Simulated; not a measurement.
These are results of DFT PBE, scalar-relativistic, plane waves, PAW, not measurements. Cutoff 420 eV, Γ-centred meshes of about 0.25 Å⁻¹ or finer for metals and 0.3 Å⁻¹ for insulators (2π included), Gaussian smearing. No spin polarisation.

These are static total energies at zero pressure.

Two forms of NaTa₃O₂ were relaxed alike.

A. Space group C2/m (No. 12), monoclinic, a = 9.855 Å, b = 3.194 Å, c = 5.565 Å, β = 103.9°. Around Na lie 4 O at 2.35 Å, 10 Ta at 3.14–3.21 Å and 2 Na at 3.19 Å; Ta on a site of symmetry 2/m has 2 O at 2.24 Å, 4 Ta at 2.84 Å, 4 Ta at 3.08–3.19 Å and 4 Na at 3.21 Å; Ta on a site of symmetry m is surrounded by 2 O at 2.16 Å, 1 O at 2.33 Å, 4 Ta at 2.84–2.86 Å, 3 Ta at 3.08–3.19 Å, 3 Na at 3.14–3.16 Å and 2 Ta at 3.59 Å; around O lie 4 Ta at 2.16–2.33 Å, 2 Na at 2.35 Å and 2 O at 2.71 Å.

B. Space group P-3m1 (No. 164), trigonal, a = 3.040 Å, c = 10.487 Å. Na has 6 O at 2.38 Å, 6 Na at 3.04 Å and 6 Ta at 3.38 Å; Ta on a site of symmetry -3m has 12 Ta at 2.94–3.04 Å; around Ta on a site of symmetry 3m lie 3 O at 2.17 Å, 9 Ta at 2.94–3.04 Å and 3 Na at 3.38 Å; O has 3 Ta at 2.17 Å and 3 Na at 2.38 Å.

Task: Which would you expect to be lower, and how large is the difference?

Result: B is lower, by 0.39 eV/atom. A has space group C2/m (No. 12), 14.2 Å³/atom and no gap on its mesh; B has space group P-3m1 (No. 164), 14.0 Å³/atom and no gap. Counting O atoms around Na and Ta (those within 1.25 times the shortest such distance or 1.15 times the sum of covalent radii, 1.27 where that leaves under three; the shortest distance is added where it exceeds 1.18 times the sum of covalent radii; a slash parts the counts of unlike sites), A has Na 4, Ta 2/3 and B has Na 6, Ta 3/6 from 4.0 Å. Both come from trial cells of a structure search.

Spin–orbit coupling, which can matter for Ta, is left out. Trial moments fell under 0.15 μB along the way in C2/m and P-3m1; another start might hold them. Cells relaxed within their symmetry can be saddle points.

Wall times, where recorded: PBE single point (4 runs, 6 atoms), 17 to 85 s each on one thread; PBE cell relaxation (2 runs, 6 atoms), 1.9 to 7.9 min each on one thread; PBE phonon run, 22 min on 3 threads. They ran on Intel Xeon at 2.5 GHz (Skylake/Cascade Lake). Launch command of the longest: `dft run input.yaml --threads 3 --pin off --max-ram 7680MiB --backend cpu --events-out ev --progress --plain --runs-dir out`. This isn't a like-for-like benchmark. The hosts were shared with other jobs. The program was a development build.
